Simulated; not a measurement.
# TePd (Pm-3m): a series of runs

One crystal, TePd, is run at these levels: LDA, LDA+U; tasks: projected density of states.

Everything below comes from runs of the program. Logs are shortened: lines on timing, memory, paths and dates and some standing lists are left out, and cuts for length are marked.

## 1. The crystal as given

Symmetry: Pm-3m, No. 221, cubic system. Conventional cell: a = 3.631 Å, b = 3.631 Å, c = 3.631 Å, α = 90.00°, β = 90.00°, γ = 90.00°. Pd (site symmetry m-3m) has 8 Te at 3.14 Å as nearest neighbours. Te (site symmetry m-3m) is surrounded by 8 Pd at 3.14 Å.

Measurements of this composition are mostly on another form, of space group No. 194.

## 2. Projected density of states, LDA

input.yaml reads:

```yaml
crystal:
  lattice:
    - [3.63109312, 0.0, 0.0]
    - [0.0, 3.63109312, 0.0]
    - [0.0, 0.0, 3.63109312]
  atoms:
    - { symbol: Pd, position: [0.0, 0.0, 0.0] }
    - { symbol: Te, position: [0.5, 0.5, 0.5] }
hamiltonian:
  xc: lda
  pseudopotentials: { kind: paw }
kpoints:
  mp_grid: { grid: [7, 7, 7] }
scf:
  occupations: { method: fermi_dirac, width: 0.05 }
  n_extra_bands: 6
output:
  forces: true
  stress: true
  eigenvalues: true
  dos: { projected: true, de: 0.05, nscf_kmesh: { grid: [11, 11, 11] } }
```

Potentials or basis: built-in PAW.

On the command line:

```bash
> dft run input.yaml --threads 2 --pin off --max-ram 5632MiB --backend cpu --events-out ev --progress --plain --runs-dir out
```

What it wrote:

```text
Warning: RAYON_NUM_THREADS=2 ignored (pool sized by the plan → 2); use --threads N
scf.n_extra_bands = 6 over 17 filled bands (N_el = 34.0): the run solves 23 bands
Engine: dft, x86_64-unknown-linux-gnu
Pseudopotentials: kind: paw
Pseudopotential: Pd, paw, valence charge 18, recommended cutoff 420 eV (normal), Pd.paw
Pseudopotential: Te, paw, valence charge 16, recommended cutoff 420 eV (normal), Te.paw
Functional definition: SPW92
  exchange = slater_x
  correlation = pw_c
Crystal: 2 atoms, lattice volume = 47.875 Å³
Basis set: ecut = 420 eV, 925 PW (Γ)
Bands: 23, of which v1, the nominal top of the filled ones, is band 17 counted from 1 (16 counted from 0)
Symmetry: 48 space group operations
Space group: Pm-3m (ITA 221), of the structure as read, at distance tolerance 3.6e-5 Å
k-points: 20 of 343
Non-local potential: Pd, projectors of the file, l = 0: 2, l = 1: 2, l = 2: 2, l = 3: 1
Non-local potential: Te, projectors of the file, l = 0: 2, l = 1: 2, l = 2: 2, l = 3: 2
PAW form: soft (Blöchl's): semilocal exchange-correlation on the pseudo side does not see the compensation charge
PAW frozen core: Pd, regenerated for the run's functional, and the local potential with it (the file was generated under x = pbe(κ = 0.804, μ = 0.2195149727645171), c = pbe(β = 0.06672455060314922))
PAW frozen core: Te, regenerated for the run's functional, and the local potential with it (the file was generated under x = pbe(κ = 0.804, μ = 0.2195149727645171), c = pbe(β = 0.06672455060314922))
PAW one-centre angular grid: Pd, 590 points (default); XC on 64 Gauss nodes
PAW one-centre angular grid: Te, 590 points (default); XC on 64 Gauss nodes
Initial density: superposition of atomic densities (neutral atoms: chi_scale 0, normalization atom), corrected by the library's trained network
Initial wavefunctions: pseudopotential atomic-orbital guess
Functional: x = slater, c = lda
SCF iter   1: F=—  HF=-13671.384566 eV  |F-HF|=—  |Δ(HF+E_count)|=         —  Δρ=1.29e-2  dr2=1.12e-1  ethr=1.77e-3  ⟨swp⟩=5.8  Hψ=2182  notcnv=0  defer=3
preconditioner: auto → Resta (q_TF=auto, 2.577 Å⁻¹)  ε∞=6.1  [insulator: Δε(μ)=0.118 eV  Ē_g=9.463 eV  σ=0.050 eV  W_gap=0.53  n_scr=18 (ndim 8)  ℏωp=21.5 eV  f_vac=0.000  D(μ)=1.30/eV (n_scr^D=6)  ε∞_Penn≈6.1]
SCF iter   2: F=—  HF=-13671.369459 eV  |F-HF|=—  |Δ(HF+E_count)|=   1.51e-2  Δρ=5.24e-3  dr2=2.10e-2  ethr=3.30e-4  ⟨swp⟩=2.0  Hψ=687  notcnv=0  defer=11
preconditioner: auto → Kerker (q_TF=auto, 2.577 Å⁻¹)  [metal: Δε(μ)=0.095 eV  Ē_g=9.507 eV  σ=0.050 eV  W_gap=0.44  n_scr=18 (ndim 8)  ℏωp=21.5 eV  f_vac=0.000  D(μ)=1.45/eV (n_scr^D=6)]
SCF iter   3: F=—  HF=-13671.365928 eV  |F-HF|=—  |Δ(HF+E_count)|=   3.53e-3  Δρ=1.12e-3  dr2=1.08e-3  ethr=6.18e-5  ⟨swp⟩=1.1  Hψ=444  notcnv=0  defer=14
SCF iter   4: F=—  HF=-13671.365701 eV  |F-HF|=—  |Δ(HF+E_count)|=   2.27e-4  Δρ=2.41e-4  dr2=3.07e-5  ethr=3.17e-6  ⟨swp⟩=2.2  Hψ=544  notcnv=0  defer=14
SCF iter   5: F=—  HF=-13671.365689 eV  |F-HF|=—  |Δ(HF+E_count)|=   1.20e-5  Δρ=5.68e-5  dr2=1.67e-6  ethr=9.02e-8  ⟨swp⟩=2.0  Hψ=607  notcnv=0  defer=14
SCF iter   6: F=-13671.365688 eV  HF=-13671.365688 eV  |F-HF|=2.79e-8  |Δ(HF+E_count)|=   2.89e-7  Δρ=8.95e-6  dr2=4.55e-8  ethr=2.94e-10  ⟨swp⟩=8.1  Hψ=2389  notcnv=0
SCF 1 converged in 6 iterations: F = -13671.365688 eV  dr2 = 4.55e-8
NSCF: frozen V_eff on 56 k-points
SCF converged after 6 iterations
Free energy (F): -13671.365688 eV
Harris-Foulkes:  -13671.365688 eV  (|F-HF|=2.79e-8)
Internal energy: -13671.353674 eV  (E = F + TS)
E sigma→0 (E₀):  -13671.359681 eV
Entropy (-TS):   -0.012015 eV (-6.007 meV/atom)
Fermi energy:    12.362275 eV
--- Per-component energies (eV) ---
  E_band       = -480.964047
  E_kinetic    = 691.213690
  E_local      = -3301.466805  (includes V_loc(G=0)·N_el)
  E_nonlocal   = -79.960884
  E_hartree    = 1618.382082
  E_xc         = -288.308757
  E_vxc        = -311.972283  (∫ρ·V_xc dr)
  E_paw        = -8133.673909  (= ΣΔE_a)
  E_vpaw       = -715.527715  (= ΣTr[D̂ρ^β])
  E_aug_tail   = 0.000001  (compensation charges beyond the density's cutoff)
  E_ewald      = -4178.898487
  E_core_change = 1.359395  (= ΣΔE_core)
  E_smearing   = -0.012015  (= −TS)
  E_closure    = -0.000000  (closes the sum)
  Σ components = -13671.365688   (vs F -13671.365688, Δ=0.00e0)
--- Forces (eV/Å), atoms counted from 1 ---
  atom   1  Pd    -0.00000000     0.00000000    -0.00000000
  atom   2  Te    -0.00000000    -0.00000000    -0.00000000
  max |Σ_I F_I| component: 7.82e-30 eV/Å
--- Stress (GPa, compression-positive) ---
      -16.589700      -0.000000       0.000000
        0.000000     -16.589700       0.000000
        0.000000       0.000000     -16.589700
  P = ⅓ Tr σ = -16.5897 GPa (-165.897 kbar)
--- Band table (eV; the first three rows and the last of 20) ---
  k-point 0: bands = ["-71.5230", "-37.3250", "-37.3250", "-37.3250", "-25.1016", "-25.1016", "-25.0849", "-25.0849", "-25.0849", "-0.5457", "9.3727", "9.3727", "10.3243", "10.3243", "10.3243", "11.4916", "11.4916", "11.4916", "13.4600", "18.7408", "18.7408", "24.4398", "24.4398"]
  k-point 1: bands = ["-71.5230", "-37.3265", "-37.3249", "-37.3249", "-25.1016", "-25.0992", "-25.0854", "-25.0854", "-25.0848", "-0.3866", "8.9920", "9.4096", "9.9932", "9.9932", "10.3312", "10.5580", "12.0057", "12.0057", "14.5302", "18.6832", "19.6176", "23.0246", "23.0246"]
  k-point 2: bands = ["-71.5228", "-37.3297", "-37.3247", "-37.3247", "-25.1014", "-25.0936", "-25.0867", "-25.0867", "-25.0847", "0.0276", "7.4724", "9.4949", "9.5663", "9.5663", "10.3469", "10.5398", "12.9316", "12.9316", "15.5751", "18.5410", "20.1850", "20.9459", "20.9459"]
  k-point 19: bands = ["-71.5223", "-37.3312", "-37.3312", "-37.3312", "-25.0906", "-25.0906", "-25.0906", "-25.0824", "-25.0824", "2.0178", "7.5122", "7.5122", "7.7550", "10.7060", "10.7060", "11.6496", "12.3943", "12.3943", "14.5247", "14.9666", "14.9666", "17.2669", "28.1972"]
```

Wall time 2.6 s (2 threads of Intel Xeon Platinum 8259CL at 2.50GHz (Skylake/Cascade Lake), shared host); peak memory 0.34 GiB.

Results:

- Free energy: -13671.3657 eV
- Pressure: -16.6 GPa
- Band gap on the k mesh: none (metal or under the smearing width)
- Density of states at the Fermi level: 0.88 states/eV per cell

States per cell in windows of 0.5 eV (zero at the Fermi level; states under -8 eV left out):
```
from (eV)  total  Pd 4d  Te 5p  Te 5s
     -8.0   0.00   0.00   0.00   0.00
     -7.5   0.00   0.00   0.00   0.00
     -7.0   0.00   0.00   0.00   0.00
     -6.5   0.01   0.00   0.00   0.00
     -6.0   0.18   0.02   0.15   0.00
     -5.5   0.38   0.05   0.31   0.00
     -5.0   1.09   0.27   0.79   0.01
     -4.5   0.84   0.26   0.55   0.01
     -4.0   0.77   0.32   0.43   0.01
     -3.5   0.87   0.50   0.34   0.01
     -3.0   2.25   1.80   0.40   0.02
     -2.5   2.91   2.74   0.13   0.01
     -2.0   1.92   1.63   0.21   0.05
     -1.5   1.59   1.22   0.31   0.02
     -1.0   0.76   0.36   0.36   0.01
     -0.5   0.38   0.12   0.23   0.01
      0.0   0.70   0.24   0.43   0.00
      0.5   1.01   0.23   0.73   0.00
      1.0   0.51   0.08   0.30   0.00
      1.5   0.24   0.01   0.01   0.00
      2.0   0.31   0.01   0.01   0.00
      2.5   0.30   0.01   0.01   0.00
      3.0   0.33   0.00   0.02   0.00
      3.5   0.41   0.01   0.02   0.00
      4.0   0.54   0.01   0.03   0.00
      4.5   0.20   0.00   0.01   0.00
      5.0   0.26   0.00   0.01   0.00
      5.5   0.53   0.00   0.01   0.00
      6.0   0.78   0.00   0.01   0.00
      6.5   0.88   0.00   0.01   0.00
      7.0   0.64   0.00   0.01   0.00
      7.5   0.66   0.00   0.01   0.00
```

Caveat: the PAW data sets come from PBE, with cores solved anew for the run's functional, which leaves a small shift of forces and pressure; the density of states is complete only up to the lowest level of the last band computed.

## 3. Projected density of states, LDA+U

Changes to input.yaml since step 2:

```diff
@@ -11,2 +11,3 @@
   pseudopotentials: { kind: paw }
+  hubbard: { sites: [{ species: Pd, l: d, u_eff: 1.0 }] }
 kpoints:
```

Potentials or basis: built-in PAW.

On the command line:

```bash
> dft run input.yaml --threads 2 --pin off --max-ram 5632MiB --backend cpu --events-out ev --progress --plain --runs-dir out
```

Run time: 4.1 s. Hardware: 2 threads of Intel Xeon Platinum 8259CL at 2.50GHz (Skylake/Cascade Lake), shared host; peak memory 0.37 GiB.

It converged, with:

* Free energy: -13671.0969 eV
* Pressure: -16.6 GPa
* Band gap on the k mesh: none (metal or under the smearing width)
* Density of states at the Fermi level: 0.88 states/eV per cell

Levels at points of the mesh, in eV from the Fermi level:
| k point | band 14 | band 15 | band 16 | band 17 | band 18 | band 19 | band 20 | band 21 |
| --- | --- | --- | --- | --- | --- | --- | --- | --- |
| (0.00, 0.00, 0.00) | -2.20 | -2.20 | -0.81 | -0.81 | -0.81 | 1.22 | 6.48 | 6.48 |

States per cell in windows of 0.5 eV (zero at the Fermi level; states under -8 eV left out):
| from (eV) | total | Pd 4d | Te 5p | Te 5s |
| --- | --- | --- | --- | --- |
| -8.0 | 0.00 | 0.00 | 0.00 | 0.00 |
| -7.5 | 0.00 | 0.00 | 0.00 | 0.00 |
| -7.0 | 0.00 | 0.00 | 0.00 | 0.00 |
| -6.5 | 0.02 | 0.00 | 0.02 | 0.00 |
| -6.0 | 0.20 | 0.03 | 0.17 | 0.00 |
| -5.5 | 0.43 | 0.07 | 0.34 | 0.00 |
| -5.0 | 1.23 | 0.37 | 0.83 | 0.01 |
| -4.5 | 0.83 | 0.30 | 0.51 | 0.01 |
| -4.0 | 0.88 | 0.46 | 0.40 | 0.01 |
| -3.5 | 1.05 | 0.73 | 0.28 | 0.01 |
| -3.0 | 3.01 | 2.60 | 0.35 | 0.01 |
| -2.5 | 2.62 | 2.45 | 0.12 | 0.02 |
| -2.0 | 1.96 | 1.54 | 0.33 | 0.05 |
| -1.5 | 0.87 | 0.50 | 0.33 | 0.02 |
| -1.0 | 0.57 | 0.22 | 0.32 | 0.01 |
| -0.5 | 0.38 | 0.11 | 0.25 | 0.00 |
| 0.0 | 0.79 | 0.25 | 0.52 | 0.00 |
| 0.5 | 0.94 | 0.18 | 0.72 | 0.00 |
| 1.0 | 0.40 | 0.05 | 0.21 | 0.00 |
| 1.5 | 0.23 | 0.01 | 0.01 | 0.00 |
| 2.0 | 0.31 | 0.01 | 0.01 | 0.00 |
| 2.5 | 0.30 | 0.01 | 0.01 | 0.00 |
| 3.0 | 0.33 | 0.00 | 0.01 | 0.00 |
| 3.5 | 0.41 | 0.00 | 0.02 | 0.00 |
| 4.0 | 0.54 | 0.01 | 0.03 | 0.00 |
| 4.5 | 0.20 | 0.00 | 0.00 | 0.00 |
| 5.0 | 0.25 | 0.00 | 0.00 | 0.00 |
| 5.5 | 0.53 | 0.00 | 0.01 | 0.00 |
| 6.0 | 0.78 | 0.00 | 0.01 | 0.00 |
| 6.5 | 0.88 | 0.00 | 0.01 | 0.00 |
| 7.0 | 0.64 | 0.00 | 0.01 | 0.00 |
| 7.5 | 0.66 | 0.00 | 0.01 | 0.00 |

Eigenvalues of the final occupation matrices:
```csv
site,spin,trace,eigenvalues
site 1,1,4.72,0.91 0.91 0.91 0.99 0.99
```

Caveat: U without spin polarisation on a metal has little footing; the PAW data sets come from PBE, with cores solved anew for the run's functional, which leaves a small shift of forces and pressure; the U is typed as a test and isn't derived for this compound; the density of states is complete only up to the lowest level of the last band computed.

## 4. Projected density of states, LDA+U

Changes to input.yaml since step 3:

```diff
@@ -11,3 +11,3 @@
   pseudopotentials: { kind: paw }
-  hubbard: { sites: [{ species: Pd, l: d, u_eff: 1.0 }] }
+  hubbard: { sites: [{ species: Pd, l: d, u_eff: 2.0 }] }
 kpoints:
```

Potentials or basis: built-in PAW.

On the command line:

```bash
> dft run input.yaml --threads 2 --pin off --max-ram 5632MiB --backend cpu --events-out ev --progress --plain --runs-dir out
```

What it wrote:

```text
Warning: RAYON_NUM_THREADS=2 ignored (pool sized by the plan → 2); use --threads N
Pd: projections on atomic orbitals take those of the free atom [Ar 3d10] 4s2 4p6 4d10, of charge +0.00 (hamiltonian.pseudopotentials.projection_atoms); the dataset's partial waves leave at most 1.0e-5 of an orbital's norm unspanned inside its sphere
Te: projections on atomic orbitals take those of the free atom [Kr] 4d10 5s2 5p4, of charge +0.00 (hamiltonian.pseudopotentials.projection_atoms); the dataset's partial waves leave at most 7.8e-6 of an orbital's norm unspanned inside its sphere
scf.n_extra_bands = 6 over 17 filled bands (N_el = 34.0): the run solves 23 bands
[... 7 set-up lines as earlier in the session ...]
Crystal: 2 atoms, lattice volume = 47.875 Å³
Basis set: ecut = 420 eV, 925 PW (Γ)
Bands: 23, of which v1, the nominal top of the filled ones, is band 17 counted from 1 (16 counted from 0)
[... 2 set-up lines as earlier in the session ...]
k-points: 20 of 343
[... 7 set-up lines as earlier in the session ...]
Initial density: superposition of atomic densities (chi_scale 0.1, normalization cell, long waves kept (reshape's long-wave potential 0.00 eV rms))
[... 2 set-up lines as earlier in the session ...]
SCF iter   1: F=—  HF=-13672.469262 eV  |F-HF|=—  |Δ(HF+E_count)|=         —  Δρ=1.18e-1  dr2=1.03e1  ethr=3.10e-3  ⟨swp⟩=5.4  Hψ=2106  notcnv=0  defer=3
preconditioner: auto → Kerker (q_TF=auto, 2.577 Å⁻¹)  [metal: Δε(μ)=0.081 eV  Ē_g=9.269 eV  σ=0.050 eV  W_gap=0.37  n_scr=18 (ndim 8)  ℏωp=21.5 eV  f_vac=0.000  D(μ)=1.24/eV (n_scr^D=6)]
SCF iter   2: F=—  HF=-13670.918652 eV  |F-HF|=—  |Δ(HF+E_count)|=    1.55e0  Δρ=3.50e-2  dr2=3.31e-1  ethr=3.10e-3  ⟨swp⟩=3.0  Hψ=1171  notcnv=0  defer=17
preconditioner: auto → Resta (q_TF=auto, 2.577 Å⁻¹)  ε∞=5.6  [insulator: Δε(μ)=0.158 eV  Ē_g=9.967 eV  σ=0.050 eV  W_gap=0.66  n_scr=18 (ndim 8)  ℏωp=21.5 eV  f_vac=0.000  D(μ)=1.10/eV (n_scr^D=6)  ε∞_Penn≈5.6]
SCF iter   3: F=—  HF=-13670.854892 eV  |F-HF|=—  |Δ(HF+E_count)|=   6.38e-2  Δρ=1.31e-2  dr2=4.77e-2  ethr=9.73e-4  ⟨swp⟩=2.6  Hψ=973  notcnv=0  defer=18
SCF iter   4: F=—  HF=-13670.846368 eV  |F-HF|=—  |Δ(HF+E_count)|=   8.52e-3  Δρ=2.05e-3  dr2=1.74e-3  ethr=1.40e-4  ⟨swp⟩=2.0  Hψ=864  notcnv=0  defer=18
SCF iter   5: F=—  HF=-13670.846151 eV  |F-HF|=—  |Δ(HF+E_count)|=   2.17e-4  Δρ=3.35e-4  dr2=3.59e-5  ethr=5.12e-6  ⟨swp⟩=2.1  Hψ=787  notcnv=0  defer=18
SCF iter   6: F=—  HF=-13670.846156 eV  |F-HF|=—  |Δ(HF+E_count)|=   4.68e-6  Δρ=5.60e-5  dr2=2.13e-6  ethr=1.06e-7  ⟨swp⟩=2.2  Hψ=718  notcnv=0  defer=18
SCF iter   7: F=—  HF=-13670.846155 eV  |F-HF|=—  |Δ(HF+E_count)|=   8.30e-7  Δρ=1.98e-5  dr2=2.32e-7  ethr=6.27e-9  ⟨swp⟩=2.0  Hψ=670  notcnv=0  defer=18
SCF iter   8: F=-13670.846155 eV  HF=-13670.846155 eV  |F-HF|=4.11e-9  |Δ(HF+E_count)|=   5.45e-9  Δρ=4.51e-6  dr2=8.15e-9  ethr=2.94e-10  ⟨swp⟩=9.4  Hψ=2091  notcnv=0
SCF 1 converged in 8 iterations: F = -13670.846155 eV  dr2 = 8.15e-9
NSCF: frozen V_eff on 56 k-points
SCF converged after 8 iterations
Free energy (F): -13670.846155 eV
Harris-Foulkes:  -13670.846155 eV  (|F-HF|=4.11e-9)
Internal energy: -13670.834344 eV  (E = F + TS)
E sigma→0 (E₀):  -13670.840250 eV
Entropy (-TS):   -0.011811 eV (-5.906 meV/atom)
Fermi energy:    12.170048 eV
--- Per-component energies (eV) ---
  E_band       = -485.812933
  E_kinetic    = 692.436200
  E_local      = -3306.306681  (includes V_loc(G=0)·N_el)
  E_nonlocal   = -79.660767
  E_hartree    = 1622.281701
  E_xc         = -288.421168
  E_vxc        = -312.125957  (∫ρ·V_xc dr)
  E_hubbard    = 0.483494  (on-site DFT+U / exact-exchange correction)
  E_vhub       = -8.510435  (the Hubbard potential's part of the band-sum identity)
  E_paw        = -8134.108033  (= ΣΔE_a)
  E_vpaw       = -716.203369  (= ΣTr[D̂ρ^β])
  E_aug_tail   = 0.000001  (compensation charges beyond the density's cutoff)
  E_ewald      = -4178.898487
  E_core_change = 1.359395  (= ΣΔE_core)
  E_smearing   = -0.011811  (= −TS)
  E_closure    = 0.000000  (closes the sum)
  Σ components = -13670.846155   (vs F -13670.846155, Δ=0.00e0)
--- Forces (eV/Å), atoms counted from 1 ---
  atom   1  Pd    -0.00000000    -0.00000000    -0.00000000
  atom   2  Te     0.00000000     0.00000000     0.00000000
  max |Σ_I F_I| component: 3.09e-30 eV/Å
--- Stress (GPa, compression-positive) ---
      -16.487007       0.000000      -0.000000
        0.000000     -16.487007      -0.000000
        0.000000      -0.000000     -16.487007
  P = ⅓ Tr σ = -16.4870 GPa (-164.870 kbar)
--- Band table (eV; the first three rows and the last of 20) ---
  k-point 0: bands = ["-71.1210", "-36.9381", "-36.9381", "-36.9381", "-25.2767", "-25.2767", "-25.2599", "-25.2599", "-25.2599", "-0.6388", "8.6551", "8.6551", "9.7945", "9.7945", "9.7945", "11.4120", "11.4120", "11.4120", "13.5045", "18.7429", "18.7429", "24.4652", "24.4652"]
  k-point 1: bands = ["-71.1209", "-36.9397", "-36.9380", "-36.9380", "-25.2766", "-25.2743", "-25.2604", "-25.2604", "-25.2598", "-0.4816", "8.4473", "8.6940", "9.5107", "9.5107", "9.8018", "10.3495", "11.8767", "11.8767", "14.5485", "18.6743", "19.6087", "23.0355", "23.0355"]
  k-point 2: bands = ["-71.1210", "-36.9431", "-36.9378", "-36.9378", "-25.2764", "-25.2686", "-25.2616", "-25.2616", "-25.2596", "-0.0732", "7.2580", "8.7839", "9.0973", "9.0973", "9.8184", "10.0366", "12.7829", "12.7829", "15.5888", "18.5063", "20.2014", "20.9564", "20.9564"]
  k-point 19: bands = ["-71.1202", "-36.9445", "-36.9445", "-36.9445", "-25.2655", "-25.2654", "-25.2654", "-25.2574", "-25.2574", "1.8765", "7.1551", "7.1551", "7.4316", "10.0435", "10.0435", "11.4114", "12.1538", "12.1538", "14.5565", "14.9871", "14.9871", "17.3513", "28.1151"]
Occupation matrices written to <dir>
```

occupation_matrices:

```text
# The occupation matrices of the corrected shells as a run of the program 0.0.0 ended. An entry of
# hamiltonian.hubbard.sites starts from them by `starting_ns: <path of this file>`, where that key's refused
# combinations let it.
# Free energy -13670.846155 eV.
# projection_atom_Pd: [Ar 3d10] 4s2 4p6 4d10
# projection_atom_Te: [Kr] 4d10 5s2 5p4
format: dft-occupation-matrices/1
state: converged
spin: unpolarized
projectors: all-electron-ortho-atomic
projection_frame: null
lattice: # Å
  - [3.63109312, 0.0, 0.0]
  - [0.0, 3.63109312, 0.0]
  - [0.0, 0.0, 3.63109312]
atoms: # fractions of the lattice vectors
  - {symbol: Pd, position: [0.0, 0.0, 0.0]}
  - {symbol: Te, position: [0.5, 0.5, 0.5]}
sites: # a site counts the atoms from 0
  - {site: 0, l: d, shell: 4, starting_ns: [{spin: up, occupation_matrix: site0_d}]} # 9.477 electrons, filled orbitals 5
occupation_matrices: # on the real harmonics m = 0, +1, -1, ... of the Cartesian axes; of spinors up first
  site0_d:
    matrix:
      - [0.9897400027633004, -5.056889138909357e-21, -1.7246493094411092e-20, -2.3044582277704323e-17, -2.0183983799226503e-19]
      - [1.7193744391250454e-21, 0.9197469821819814, 1.1471776240126345e-21, -2.359066331470501e-21, -3.686836713014755e-19]
      - [-3.693965938342288e-21, 1.1471776240126345e-21, 0.9197469821819814, -3.8209027171122215e-20, -1.2075586971711781e-19]
      - [-2.64869241753458e-17, -2.359066331470501e-21, 1.6001081453153006e-20, 0.9897400027633002, -1.421543961899632e-20]
      - [-1.34077202211921e-19, -3.686836713014755e-19, -1.2075586971711781e-19, 1.4841488625382934e-19, 0.9197469821819813]
```

It took 3.9 s on 2 threads of Intel Xeon Platinum 8259CL at 2.50GHz (Skylake/Cascade Lake), shared host; peak memory 0.37 GiB.

What came out:

```
Free energy                          : -13670.8462 eV
Pressure                             : -16.5 GPa
Band gap on the k mesh               : none (metal or under the smearing width)
Density of states at the Fermi level : 0.88 states/eV per cell
```

States per cell in windows of 1 eV (zero at the Fermi level; states under -8 eV left out):
```csv
from (eV),total,Pd 4d,Te 5p,Te 5s
-8.0,0.00,0.00,0.00,0.00
-7.0,0.00,0.00,0.00,0.00
-6.0,0.52,0.09,0.41,0.00
-5.0,2.12,0.75,1.32,0.01
-4.0,2.54,1.81,0.68,0.02
-3.0,5.17,4.64,0.43,0.04
-2.0,2.63,1.78,0.72,0.07
-1.0,0.95,0.31,0.59,0.02
0.0,1.59,0.38,1.16,0.00
1.0,0.74,0.08,0.40,0.00
2.0,0.60,0.02,0.02,0.00
3.0,0.68,0.01,0.03,0.00
4.0,0.86,0.01,0.04,0.00
5.0,0.59,0.01,0.01,0.00
6.0,1.61,0.01,0.02,0.00
7.0,1.34,0.00,0.01,0.00
```

Eigenvalues of the final occupation matrices:
```
  site  spin  trace               eigenvalues
site 1     1   4.74  0.92 0.92 0.92 0.99 0.99
```

Caveat: U without spin polarisation on a metal has little footing; the PAW data sets come from PBE, with cores solved anew for the run's functional, which leaves a small shift of forces and pressure; the U is typed as a test and isn't derived for this compound; the density of states is complete only up to the lowest level of the last band computed.

[end of part 1 of 2]
